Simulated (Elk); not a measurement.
**Band table of Lu (bcc type)**

```xyz
1
Lattice="-1.9392 1.9392 1.9392 1.9392 -1.9392 1.9392 1.9392 1.9392 -1.9392" Properties=species:S:1:pos:R:3 pbc="T T T"
Lu    0.0000    0.0000    0.0000
```

This is a prototype cell at a chosen volume, and whether it is the ground state is a separate question.

Level of theory: DFT with PBE, with spin–orbit coupling, in Elk 11.2.3 (with local patches); a Γ-centred 14×14×14 k mesh, Fermi–Dirac smearing of 0.082 eV, R·Kmax = 7.5, lmax = 8, sphere radii Lu 2.60 bohr, no spin polarisation. all-electron APW+lo with Dirac cores.

Elk adds spin–orbit coupling in a second variation, which leaves splittings of heavy p states low (gaps of thallium halides came out 0.2 eV above those of Dirac's equation). Elk's basis wasn't converged run by run.

Path points, in fractions of the reciprocal vectors: Γ (0.000, 0.000, 0.000), H (0.500, -0.500, 0.500), N (0.000, 0.000, 0.500), P (0.250, 0.250, 0.250). The distance column jumps between branches of the path. Levels in eV from the Fermi level; bands 5 to 34, counted from the lowest band of the run. The gap is zero.

```
# k(1/Å) point b5 b6 b7 b8 b9 b10 b11 b12 b13 b14 b15 b16 b17 b18 b19 b20 b21 b22 b23 b24 b25 b26 b27 b28 b29 b30 b31 b32 b33 b34
0.000 Γ -24.80 -24.80 -24.80 -24.80 -6.18 -6.18 -6.01 -6.01 -6.00 -6.00 -6.00 -6.00 -4.50 -4.50 -4.50 -4.50 -4.46 -4.46 -4.44 -4.44 2.00 2.00 2.00 2.00 2.26 2.26 4.36 4.36 4.36 4.36
0.162 - -24.82 -24.82 -24.81 -24.81 -6.04 -6.04 -6.01 -6.01 -6.00 -6.00 -6.00 -6.00 -4.50 -4.50 -4.50 -4.50 -4.47 -4.47 -4.44 -4.44 1.96 1.96 2.03 2.03 2.27 2.27 4.07 4.07 4.46 4.46
0.324 - -24.86 -24.86 -24.84 -24.84 -6.01 -6.01 -6.00 -6.00 -6.00 -6.00 -5.61 -5.61 -4.50 -4.50 -4.50 -4.50 -4.47 -4.47 -4.45 -4.45 1.86 1.86 2.00 2.00 2.42 2.42 3.35 3.35 4.72 4.72
0.486 - -24.93 -24.93 -24.89 -24.89 -6.01 -6.01 -6.00 -6.00 -5.99 -5.99 -4.93 -4.93 -4.50 -4.50 -4.50 -4.50 -4.47 -4.47 -4.45 -4.45 1.79 1.79 1.95 1.95 2.40 2.40 2.83 2.83 5.05 5.05
0.648 - -25.01 -25.01 -24.94 -24.94 -6.01 -6.01 -6.00 -6.00 -5.99 -5.99 -4.50 -4.50 -4.49 -4.49 -4.47 -4.47 -4.46 -4.46 -4.05 -4.05 1.46 1.46 1.81 1.81 2.05 2.05 3.30 3.30 5.16 5.16
0.810 - -25.09 -25.09 -25.01 -25.01 -6.01 -6.01 -6.00 -6.00 -6.00 -6.00 -4.50 -4.50 -4.49 -4.49 -4.48 -4.48 -4.48 -4.48 -3.08 -3.08 0.61 0.61 1.98 1.98 2.25 2.25 3.90 3.90 4.75 4.75
0.972 - -25.14 -25.14 -25.07 -25.07 -6.01 -6.01 -5.99 -5.99 -5.99 -5.99 -4.50 -4.50 -4.48 -4.48 -4.47 -4.47 -4.47 -4.47 -2.17 -2.17 -0.12 -0.12 2.33 2.33 2.66 2.66 4.12 4.12 4.57 4.57
1.134 - -25.18 -25.18 -25.13 -25.13 -6.01 -6.01 -5.99 -5.99 -5.99 -5.99 -4.50 -4.50 -4.49 -4.49 -4.46 -4.46 -4.46 -4.46 -1.55 -1.55 -0.73 -0.73 2.84 2.84 3.28 3.28 3.90 3.90 5.26 5.26
1.296 - -25.21 -25.21 -25.19 -25.19 -6.01 -6.01 -5.99 -5.99 -5.99 -5.99 -4.50 -4.50 -4.49 -4.49 -4.45 -4.45 -4.45 -4.45 -1.39 -1.39 -1.17 -1.17 3.51 3.51 4.11 4.11 4.43 4.43 5.88 5.88
1.458 - -25.22 -25.22 -25.22 -25.22 -6.01 -6.01 -5.99 -5.99 -5.99 -5.99 -4.50 -4.50 -4.50 -4.50 -4.45 -4.45 -4.45 -4.45 -1.48 -1.48 -1.45 -1.45 4.33 4.33 5.13 5.13 5.39 5.39 6.31 6.31
1.620 H -25.23 -25.23 -25.23 -25.23 -6.01 -6.01 -5.99 -5.99 -5.99 -5.99 -4.50 -4.50 -4.50 -4.50 -4.45 -4.45 -4.45 -4.45 -1.54 -1.54 -1.54 -1.54 4.89 4.89 6.16 6.16 6.16 6.16 6.35 6.35
1.784 - -25.23 -25.23 -25.21 -25.21 -6.01 -6.01 -5.99 -5.99 -5.99 -5.99 -4.50 -4.50 -4.50 -4.50 -4.45 -4.45 -4.45 -4.45 -1.47 -1.47 -1.45 -1.45 4.21 4.21 4.94 4.94 5.83 5.83 6.49 6.49
1.947 - -25.23 -25.23 -25.17 -25.17 -6.01 -6.01 -5.99 -5.99 -5.99 -5.99 -4.50 -4.50 -4.49 -4.49 -4.46 -4.46 -4.45 -4.45 -1.27 -1.27 -1.22 -1.22 2.99 2.99 3.66 3.66 5.81 5.81 6.60 6.60
2.111 - -25.23 -25.23 -25.10 -25.10 -6.01 -6.01 -5.99 -5.99 -5.99 -5.99 -4.50 -4.50 -4.49 -4.49 -4.47 -4.47 -4.45 -4.45 -1.17 -1.17 -0.88 -0.88 2.12 2.12 2.58 2.58 5.79 5.79 6.74 6.74
2.275 - -25.24 -25.24 -25.02 -25.02 -6.01 -6.01 -5.99 -5.99 -5.99 -5.99 -4.50 -4.50 -4.49 -4.49 -4.48 -4.48 -4.45 -4.45 -1.47 -1.47 -0.46 -0.46 1.58 1.58 2.19 2.19 5.68 5.68 6.90 6.90
2.438 - -25.24 -25.24 -24.95 -24.95 -6.00 -6.00 -5.99 -5.99 -5.99 -5.99 -4.49 -4.49 -4.49 -4.49 -4.48 -4.48 -4.45 -4.45 -2.00 -2.00 -0.01 -0.01 0.92 0.92 2.83 2.83 5.45 5.45 7.04 7.04
2.602 - -25.24 -25.24 -24.90 -24.90 -6.00 -6.00 -5.99 -5.99 -5.99 -5.99 -4.49 -4.49 -4.49 -4.49 -4.47 -4.47 -4.44 -4.44 -2.42 -2.42 0.34 0.34 0.50 0.50 3.67 3.67 5.20 5.20 7.15 7.15
2.766 N -25.24 -25.24 -24.88 -24.88 -6.00 -6.00 -5.99 -5.99 -5.99 -5.99 -4.49 -4.49 -4.49 -4.49 -4.47 -4.47 -4.44 -4.44 -2.57 -2.57 0.35 0.35 0.49 0.49 4.11 4.11 5.09 5.09 7.19 7.19
2.929 - -25.22 -25.22 -24.88 -24.88 -6.00 -6.00 -6.00 -6.00 -5.99 -5.99 -4.50 -4.50 -4.49 -4.49 -4.47 -4.47 -4.45 -4.45 -2.76 -2.76 0.41 0.41 0.43 0.43 4.17 4.17 4.99 4.99 6.62 6.62
3.093 - -25.16 -25.16 -24.86 -24.86 -6.00 -6.00 -5.99 -5.99 -5.99 -5.99 -4.50 -4.50 -4.49 -4.49 -4.46 -4.46 -4.45 -4.45 -3.31 -3.31 0.46 0.46 0.61 0.61 4.18 4.18 4.78 4.78 5.53 5.53
3.257 - -25.08 -25.08 -24.85 -24.85 -6.01 -6.01 -6.00 -6.00 -5.99 -5.99 -4.50 -4.50 -4.49 -4.49 -4.47 -4.47 -4.46 -4.46 -4.11 -4.11 0.79 0.79 0.92 0.92 4.02 4.02 4.34 4.34 4.64 4.64
3.420 - -24.98 -24.98 -24.83 -24.83 -6.00 -6.00 -6.00 -6.00 -5.99 -5.99 -4.93 -4.93 -4.50 -4.50 -4.49 -4.49 -4.47 -4.47 -4.45 -4.45 1.29 1.29 1.31 1.31 3.42 3.42 3.87 3.87 4.46 4.46
3.584 - -24.89 -24.89 -24.82 -24.82 -6.01 -6.01 -6.00 -6.00 -6.00 -6.00 -5.60 -5.60 -4.50 -4.50 -4.50 -4.50 -4.47 -4.47 -4.45 -4.45 1.66 1.66 1.78 1.78 2.71 2.71 3.91 3.91 4.38 4.38
3.747 - -24.82 -24.82 -24.80 -24.80 -6.03 -6.03 -6.01 -6.01 -6.00 -6.00 -6.00 -6.00 -4.50 -4.50 -4.50 -4.50 -4.47 -4.47 -4.44 -4.44 1.92 1.92 2.01 2.01 2.31 2.31 4.18 4.18 4.36 4.36
3.911 Γ -24.80 -24.80 -24.80 -24.80 -6.18 -6.18 -6.01 -6.01 -6.00 -6.00 -6.00 -6.00 -4.50 -4.50 -4.50 -4.50 -4.46 -4.46 -4.44 -4.44 2.00 2.00 2.00 2.00 2.26 2.26 4.36 4.36 4.36 4.36
4.076 - -24.82 -24.82 -24.80 -24.80 -6.03 -6.03 -6.01 -6.01 -6.00 -6.00 -6.00 -6.00 -4.50 -4.50 -4.50 -4.50 -4.47 -4.47 -4.44 -4.44 1.92 1.92 1.99 1.99 2.33 2.33 4.25 4.25 4.29 4.29
4.241 - -24.89 -24.89 -24.82 -24.82 -6.01 -6.01 -6.00 -6.00 -6.00 -6.00 -5.59 -5.59 -4.50 -4.50 -4.50 -4.50 -4.47 -4.47 -4.45 -4.45 1.64 1.64 1.68 1.68 2.81 2.81 4.10 4.10 4.22 4.22
4.406 - -24.98 -24.98 -24.83 -24.83 -6.00 -6.00 -5.99 -5.99 -5.99 -5.99 -4.90 -4.90 -4.50 -4.50 -4.48 -4.48 -4.47 -4.47 -4.45 -4.45 1.18 1.18 1.19 1.19 3.65 3.65 4.12 4.12 4.32 4.32
4.571 - -25.07 -25.07 -24.86 -24.86 -6.00 -6.00 -5.99 -5.99 -5.99 -5.99 -4.50 -4.50 -4.48 -4.48 -4.47 -4.47 -4.46 -4.46 -4.00 -4.00 0.65 0.65 0.71 0.71 4.30 4.30 4.48 4.48 4.81 4.81
4.736 - -25.14 -25.14 -24.90 -24.90 -6.01 -6.01 -5.99 -5.99 -5.99 -5.99 -4.50 -4.50 -4.48 -4.48 -4.47 -4.47 -4.46 -4.46 -2.99 -2.99 0.20 0.20 0.30 0.30 4.56 4.56 4.78 4.78 6.03 6.03
4.901 - -25.17 -25.17 -24.95 -24.95 -6.01 -6.01 -5.99 -5.99 -5.99 -5.99 -4.50 -4.50 -4.48 -4.48 -4.47 -4.47 -4.46 -4.46 -1.94 -1.94 -0.11 -0.11 0.03 0.03 4.83 4.83 5.03 5.03 6.69 6.69
5.067 - -25.16 -25.16 -25.01 -25.01 -6.01 -6.01 -5.99 -5.99 -5.99 -5.99 -4.49 -4.49 -4.48 -4.48 -4.47 -4.47 -4.46 -4.46 -0.98 -0.98 -0.26 -0.26 -0.10 -0.10 5.04 5.04 5.16 5.16 5.30 5.30
5.232 - -25.12 -25.12 -25.07 -25.07 -6.01 -6.01 -5.99 -5.99 -5.99 -5.99 -4.49 -4.49 -4.47 -4.47 -4.47 -4.47 -4.46 -4.46 -0.54 -0.54 -0.15 -0.15 -0.12 -0.12 4.28 4.28 5.19 5.19 5.24 5.24
5.314 P -25.10 -25.10 -25.10 -25.10 -6.01 -6.01 -5.99 -5.99 -5.99 -5.99 -4.49 -4.49 -4.47 -4.47 -4.47 -4.47 -4.47 -4.47 -0.52 -0.52 -0.11 -0.11 -0.11 -0.11 4.16 4.16 5.23 5.23 5.23 5.23
5.397 - -25.13 -25.13 -25.07 -25.07 -6.01 -6.01 -5.99 -5.99 -5.99 -5.99 -4.49 -4.49 -4.47 -4.47 -4.47 -4.47 -4.46 -4.46 -0.54 -0.54 -0.17 -0.17 -0.09 -0.09 4.27 4.27 5.19 5.19 5.24 5.24
5.562 - -25.17 -25.17 -25.01 -25.01 -6.00 -6.00 -5.99 -5.99 -5.99 -5.99 -4.49 -4.49 -4.48 -4.48 -4.47 -4.47 -4.46 -4.46 -0.72 -0.72 -0.32 -0.32 -0.05 -0.05 4.85 4.85 5.03 5.03 5.16 5.16
5.727 - -25.21 -25.21 -24.99 -24.99 -6.00 -6.00 -5.99 -5.99 -5.99 -5.99 -4.49 -4.49 -4.48 -4.48 -4.47 -4.47 -4.45 -4.45 -0.86 -0.86 -0.37 -0.37 -0.08 -0.08 4.69 4.69 4.92 4.92 5.62 5.62
5.892 - -25.23 -25.23 -24.99 -24.99 -6.01 -6.01 -6.00 -6.00 -5.99 -5.99 -4.50 -4.50 -4.49 -4.49 -4.48 -4.48 -4.45 -4.45 -0.64 -0.64 -0.48 -0.48 -0.22 -0.22 4.38 4.38 4.65 4.65 6.22 6.22
6.057 - -25.24 -25.24 -25.04 -25.04 -6.01 -6.01 -6.00 -6.00 -5.99 -5.99 -4.50 -4.50 -4.49 -4.49 -4.48 -4.48 -4.45 -4.45 -0.69 -0.69 -0.49 -0.49 0.01 0.01 4.23 4.23 4.53 4.53 6.71 6.71
6.222 - -25.24 -25.24 -25.10 -25.10 -6.01 -6.01 -5.99 -5.99 -5.99 -5.99 -4.50 -4.50 -4.49 -4.49 -4.47 -4.47 -4.45 -4.45 -0.97 -0.97 -0.85 -0.85 1.09 1.09 4.31 4.31 4.66 4.66 7.08 7.08
6.387 - -25.23 -25.23 -25.16 -25.16 -6.01 -6.01 -5.99 -5.99 -5.99 -5.99 -4.50 -4.50 -4.49 -4.49 -4.46 -4.46 -4.45 -4.45 -1.25 -1.25 -1.20 -1.20 2.52 2.52 4.63 4.63 5.01 5.01 7.24 7.24
6.552 - -25.23 -25.23 -25.21 -25.21 -6.01 -6.01 -5.99 -5.99 -5.99 -5.99 -4.50 -4.50 -4.49 -4.49 -4.45 -4.45 -4.45 -4.45 -1.46 -1.46 -1.45 -1.45 4.10 4.10 5.20 5.20 5.56 5.56 6.84 6.84
6.717 H -25.23 -25.23 -25.23 -25.23 -6.01 -6.01 -5.99 -5.99 -5.99 -5.99 -4.50 -4.50 -4.50 -4.50 -4.45 -4.45 -4.45 -4.45 -1.54 -1.54 -1.54 -1.54 4.89 4.89 6.16 6.16 6.16 6.16 6.35 6.35
8.120 P -25.10 -25.10 -25.10 -25.10 -6.01 -6.01 -5.99 -5.99 -5.99 -5.99 -4.49 -4.49 -4.47 -4.47 -4.47 -4.47 -4.47 -4.47 -0.52 -0.52 -0.11 -0.11 -0.11 -0.11 4.16 4.16 5.23 5.23 5.23 5.23
8.201 - -25.13 -25.13 -25.07 -25.07 -6.01 -6.01 -5.99 -5.99 -5.99 -5.99 -4.49 -4.49 -4.47 -4.47 -4.47 -4.47 -4.46 -4.46 -0.54 -0.54 -0.17 -0.17 -0.09 -0.09 4.27 4.27 5.19 5.19 5.25 5.25
8.363 - -25.17 -25.17 -25.01 -25.01 -6.00 -6.00 -5.99 -5.99 -5.99 -5.99 -4.49 -4.49 -4.48 -4.48 -4.47 -4.47 -4.46 -4.46 -0.96 -0.96 -0.22 -0.22 0.02 0.02 4.72 4.72 5.15 5.15 5.40 5.40
8.525 - -25.21 -25.21 -24.95 -24.95 -6.00 -6.00 -5.99 -5.99 -5.99 -5.99 -4.49 -4.49 -4.48 -4.48 -4.47 -4.47 -4.45 -4.45 -1.65 -1.65 -0.05 -0.05 0.19 0.19 4.51 4.51 5.15 5.15 6.43 6.43
8.687 - -25.23 -25.23 -24.91 -24.91 -6.00 -6.00 -5.99 -5.99 -5.99 -5.99 -4.50 -4.50 -4.49 -4.49 -4.47 -4.47 -4.45 -4.45 -2.22 -2.22 0.17 0.17 0.37 0.37 4.26 4.26 5.11 5.11 7.45 7.45
8.849 - -25.24 -25.24 -24.89 -24.89 -6.00 -6.00 -5.99 -5.99 -5.99 -5.99 -4.50 -4.50 -4.49 -4.49 -4.47 -4.47 -4.45 -4.45 -2.53 -2.53 0.32 0.32 0.48 0.48 4.12 4.12 5.09 5.09 7.22 7.22
8.930 N -25.24 -25.24 -24.88 -24.88 -6.00 -6.00 -5.99 -5.99 -5.99 -5.99 -4.49 -4.49 -4.49 -4.49 -4.47 -4.47 -4.44 -4.44 -2.57 -2.57 0.35 0.35 0.49 0.49 4.11 4.11 5.09 5.09 7.19 7.19
```

Cost: the Elk run behind this needed 80 s (wall time) on one thread of Arm Neoverse V2. The command was `OMP_NUM_THREADS=1 elk`. The host was shared, so the time is rough.
